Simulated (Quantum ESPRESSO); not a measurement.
## Magnetic state of FeS2 from several starts

A self-consistent run ends on one state, which hangs on the start. Several orders of FeS2 are started in Quantum ESPRESSO and their energies compared.

Method: PBEsol; plane waves with GBRV 1.5 PBEsol potentials, no spin-orbit coupling, in Quantum ESPRESSO 7.5.

### Step 1. Set-up

Symmetry: Pa-3, No. 205, cubic system. The conventional cell has a = 5.418 Å, b = 5.418 Å, c = 5.418 Å, α = 90.00°, β = 90.00°, γ = 90.00°. Nearest to Fe lie 6 S at 2.26 Å. Nearest to S lie 1 S at 2.16 Å and 3 Fe at 2.26 Å. Farther neighbours and most contacts between anions are not listed.

The cell comes from the Crystallography Open Database.

### Step 2. Run 1, typed as ferro ++++

The signs are those of the starting moments on the seeded atoms, the atoms that are given a moment.

File pw.in:

```
&CONTROL
  calculation = 'scf'
  prefix = 'pwscf'
  outdir = './tmp'
  pseudo_dir = './pseudo'
  disk_io = 'nowf'
/
&SYSTEM
  ibrav = 0
  nat = 12
  ntyp = 2
  ecutwfc = 40
  ecutrho = 280
  nbnd = 80
  occupations = 'smearing'
  smearing = 'fd'
  degauss = 0.00367493
  nspin = 2
  starting_magnetization(1) = 0.25
  starting_magnetization(2) = 0
/
&ELECTRONS
  conv_thr = 2.4d-08
  electron_maxstep = 150
  mixing_beta = 0.3
/
ATOMIC_SPECIES
Fe     55.8450 fe_pbesol_v1.5.uspp.F.UPF
S      32.0600 s_pbesol_v1.4.uspp.F.UPF
CELL_PARAMETERS angstrom
   5.4178000000    0.0000000000    0.0000000000
   0.0000000000    5.4178000000    0.0000000000
   0.0000000000    0.0000000000    5.4178000000
ATOMIC_POSITIONS crystal
Fe      0.0000000000    0.0000000000    0.0000000000
Fe      0.5000000000    0.0000000000    0.5000000000
Fe      0.5000000000    0.5000000000    0.0000000000
Fe      0.0000000000    0.5000000000    0.5000000000
S       0.3848200000    0.3848200000    0.3848200000
S       0.1151800000    0.6151800000    0.8848200000
S       0.8848200000    0.1151800000    0.6151800000
S       0.6151800000    0.8848200000    0.1151800000
S       0.6151800000    0.6151800000    0.6151800000
S       0.8848200000    0.3848200000    0.1151800000
S       0.1151800000    0.8848200000    0.3848200000
S       0.3848200000    0.1151800000    0.8848200000
K_POINTS automatic
4 4 4 0 0 0
```

Command:

```sh
$ OMP_NUM_THREADS=1 mpirun -n 4 pw.x -nk 4 -in pw.in > pw.out
```

Output:

```text
Program PWSCF v.7.5 starts

     Message from routine setup:
     using ibrav=0 with symmetry is DISCOURAGED, use correct ibrav instead

     K-points division:     npool     =       4
     Subspace diagonalization in iterative solution of the eigenvalue problem:

     G-vector sticks info
     --------------------
     sticks:   dense  smooth     PW     G-vecs:    dense   smooth      PW
     Sum        2337    1329    385                84823    36449    5743

     Using Slab Decomposition

     bravais-lattice index     =            0
     lattice parameter (alat)  =      10.2382  a.u.
     unit-cell volume          =    1073.1625 (a.u.)^3
     number of atoms/cell      =           12
     number of atomic types    =            2
     number of electrons       =       112.00
     number of Kohn-Sham states=           80
     kinetic-energy cutoff     =      40.0000  Ry
     charge density cutoff     =     280.0000  Ry
     scf convergence threshold =      2.4E-08
     mixing beta               =       0.3000
     number of iterations used =            8  plain     mixing
     Exchange-correlation= SLA  PW   PSX  PSC
                           (   1   4  10   8   0   0   0)

     celldm(1)=  10.238158  celldm(2)=   0.000000  celldm(3)=   0.000000
     celldm(4)=   0.000000  celldm(5)=   0.000000  celldm(6)=   0.000000

     crystal axes: (cart. coord. in units of alat)
               a(1) = (   1.000000   0.000000   0.000000 )
               a(2) = (   0.000000   1.000000   0.000000 )
               a(3) = (   0.000000   0.000000   1.000000 )

     reciprocal axes: (cart. coord. in units 2 pi/alat)
               b(1) = (  1.000000  0.000000  0.000000 )
               b(2) = (  0.000000  1.000000  0.000000 )
               b(3) = (  0.000000  0.000000  1.000000 )

     PseudoPot. # 1 for Fe read from file:
     fe_pbesol_v1.5.uspp.F.UPF
     Pseudo is Ultrasoft + core correction, Zval = 16.0
     Generated by new atomic code, or converted to UPF format
     Using radial grid of  861 points,  6 beta functions with:
                l(1) =   0
                l(2) =   0
                l(3) =   1
                l(4) =   1
                l(5) =   2
                l(6) =   2
     Q(r) pseudized with  8 coefficients,  rinner =    1.000   1.000   1.000
                                                       1.000   1.000

     PseudoPot. # 2 for S  read from file:
     s_pbesol_v1.4.uspp.F.UPF
     Pseudo is Ultrasoft + core correction, Zval =  6.0
     Generated by new atomic code, or converted to UPF format
     Using radial grid of  907 points,  6 beta functions with:
                l(1) =   0
                l(2) =   0
                l(3) =   1
                l(4) =   1
                l(5) =   2
                l(6) =   2
     Q(r) pseudized with  8 coefficients,  rinner =    1.300   1.300   1.300
                                                       1.300   1.300

     atomic species   valence    mass     pseudopotential
     Fe               16.00    55.84500     Fe( 1.00)
     S                 6.00    32.06000     S ( 1.00)

     Starting magnetic structure
     atomic species   magnetization
     Fe              0.250
     S               0.000

     24 Sym. Ops., with inversion, found (18 have fractional translation)

   Cartesian axes

     site n.     atom                  positions (alat units)
         1        Fe     tau(   1) = (   0.0000000   0.0000000   0.0000000  )
         2        Fe     tau(   2) = (   0.5000000   0.0000000   0.5000000  )
         3        Fe     tau(   3) = (   0.5000000   0.5000000   0.0000000  )
         4        Fe     tau(   4) = (   0.0000000   0.5000000   0.5000000  )
         5        S      tau(   5) = (   0.3848200   0.3848200   0.3848200  )
         6        S      tau(   6) = (   0.1151800   0.6151800   0.8848200  )
         7        S      tau(   7) = (   0.8848200   0.1151800   0.6151800  )
         8        S      tau(   8) = (   0.6151800   0.8848200   0.1151800  )
         9        S      tau(   9) = (   0.6151800   0.6151800   0.6151800  )
        10        S      tau(  10) = (   0.8848200   0.3848200   0.1151800  )
        11        S      tau(  11) = (   0.1151800   0.8848200   0.3848200  )
        12        S      tau(  12) = (   0.3848200   0.1151800   0.8848200  )

     number of k points=    11  Fermi-Dirac smearing, width (Ry)=  0.0037
                       cart. coord. in units 2pi/alat
        k(    1) = (   0.0000000   0.0000000   0.0000000), wk =   0.0156250
        k(    2) = (   0.0000000   0.0000000   0.2500000), wk =   0.0937500
        k(    3) = (   0.0000000   0.0000000  -0.5000000), wk =   0.0468750
        k(    4) = (   0.0000000   0.2500000   0.2500000), wk =   0.1875000
        k(    5) = (   0.0000000   0.2500000  -0.5000000), wk =   0.0937500
        [... 6 further k-points ...]

     Dense  grid:    84823 G-vectors     FFT dimensions: (  60,  60,  60)

     Smooth grid:    36449 G-vectors     FFT dimensions: (  48,  48,  48)

     Check: negative core charge=   -0.000025
     Generating pointlists ...
     new r_m :   0.1724 (alat units)  1.7648 (a.u.) for type    1
     new r_m :   0.1646 (alat units)  1.6851 (a.u.) for type    2

     Initial potential from superposition of free atoms

     starting charge     107.9997, renormalised to     112.0000
     Starting wfcs are   84 randomized atomic wfcs

     Self-consistent Calculation

     iteration #  1     ecut=    40.00 Ry     beta= 0.30
     Davidson diagonalization with overlap
     ethr =  1.00E-02,  avg # of iterations =  5.1

     total energy              =   -1192.97325986 Ry
     estimated scf accuracy    <       1.15425644 Ry

     total magnetization       =     7.22 Bohr mag/cell
     absolute magnetization    =     9.97 Bohr mag/cell

     iteration #  2     ecut=    40.00 Ry     beta= 0.30
     Davidson diagonalization with overlap
     ethr =  1.03E-03,  avg # of iterations =  2.1

     total energy              =   -1193.05139494 Ry
     estimated scf accuracy    <       1.22605266 Ry

     total magnetization       =     4.78 Bohr mag/cell
     absolute magnetization    =     7.92 Bohr mag/cell

     iteration #  3     ecut=    40.00 Ry     beta= 0.30
     Davidson diagonalization with overlap
     ethr =  1.03E-03,  avg # of iterations =  1.1

     total energy              =   -1193.18775004 Ry
     estimated scf accuracy    <       0.38725321 Ry

     total magnetization       =     5.45 Bohr mag/cell
     absolute magnetization    =     8.49 Bohr mag/cell

     [... further iterations left out ...]

     iteration # 13     ecut=    40.00 Ry     beta= 0.30
     Davidson diagonalization with overlap
     ethr =  6.70E-09,  avg # of iterations =  4.1

     total energy              =   -1193.47993687 Ry
     estimated scf accuracy    <       0.00000179 Ry

     total magnetization       =    -0.00 Bohr mag/cell
     absolute magnetization    =     0.01 Bohr mag/cell

     iteration # 14     ecut=    40.00 Ry     beta= 0.30
     Davidson diagonalization with overlap
     ethr =  1.60E-09,  avg # of iterations =  2.6

     total energy              =   -1193.47993774 Ry
     estimated scf accuracy    <       0.00000054 Ry

     total magnetization       =    -0.00 Bohr mag/cell
     absolute magnetization    =     0.00 Bohr mag/cell

     iteration # 15     ecut=    40.00 Ry     beta= 0.30
     Davidson diagonalization with overlap
     ethr =  4.79E-10,  avg # of iterations =  2.5

     total energy              =   -1193.47993791 Ry
     estimated scf accuracy    <       0.00000003 Ry

     total magnetization       =    -0.00 Bohr mag/cell
     absolute magnetization    =     0.00 Bohr mag/cell

     iteration # 16     ecut=    40.00 Ry     beta= 0.30
     Davidson diagonalization with overlap
     ethr =  2.29E-11,  avg # of iterations =  4.7

     Magnetic moment per site  (integrated on atomic sphere of radius R)
     atom   1 (R=0.172)  charge= 14.0475  magn=  0.0000
     atom   2 (R=0.172)  charge= 14.0475  magn=  0.0000
     atom   3 (R=0.172)  charge= 14.0475  magn=  0.0000
     atom   4 (R=0.172)  charge= 14.0475  magn=  0.0000
     atom   5 (R=0.165)  charge=  3.3872  magn= -0.0000
     atom   6 (R=0.165)  charge=  3.3872  magn= -0.0000
     atom   7 (R=0.165)  charge=  3.3872  magn= -0.0000
     atom   8 (R=0.165)  charge=  3.3872  magn= -0.0000
     atom   9 (R=0.165)  charge=  3.3872  magn= -0.0000
     atom  10 (R=0.165)  charge=  3.3872  magn= -0.0000
     atom  11 (R=0.165)  charge=  3.3872  magn= -0.0000
     atom  12 (R=0.165)  charge=  3.3872  magn= -0.0000

     End of self-consistent calculation

     [... lines left out ...]
     the Fermi energy is    12.8993 ev

!    total energy              =   -1193.47993797 Ry
     estimated scf accuracy    <       0.00000002 Ry
     smearing contrib. (-TS)   =      -0.00003778 Ry
     internal energy E=F+TS    =   -1193.47990019 Ry

     The total energy is F=E-TS. E is the sum of the following terms:
     one-electron contribution =    -650.23140808 Ry
     hartree contribution      =     385.37702594 Ry
     xc contribution           =    -183.14346103 Ry
     ewald contribution        =    -745.48205702 Ry

     total magnetization       =    -0.00 Bohr mag/cell
     absolute magnetization    =     0.00 Bohr mag/cell

     convergence has been achieved in  16 iterations

=------------------------------------------------------------------------------=
   JOB DONE.
=------------------------------------------------------------------------------=
```

It took 59 s on 4 MPI ranks of AMD EPYC 9R14 (Zen 4), shared host; peak memory 0.81 GiB; 3.9 min of CPU time.

The spin moment in the atom's sphere vanishes on all atoms.

Read from the output:

```
smearing term TS       : 5.14e-4 eV
magnetization          : 0 μB
absolute magnetization : 0 μB
final state            : non-magnetic
```

[end of part 1 of 2]

[Logs and program files are shortened in this print: banners, set-up blocks, solver, clock and traceback lines can be left out without a mark of their own.]

[Logs are printed without paths, hosts, clocks, repeated set-up lines and the standing remarks that a program may print on its own settings, such as how far it seeks lower states.]

[Hosts, paths, dates, database ids (printed as entryN), source tags and the programs' standing remarks are cut or masked in the printed files.]

[Where a cell is said to come from a database of computed structures, the database is the Materials Project.]
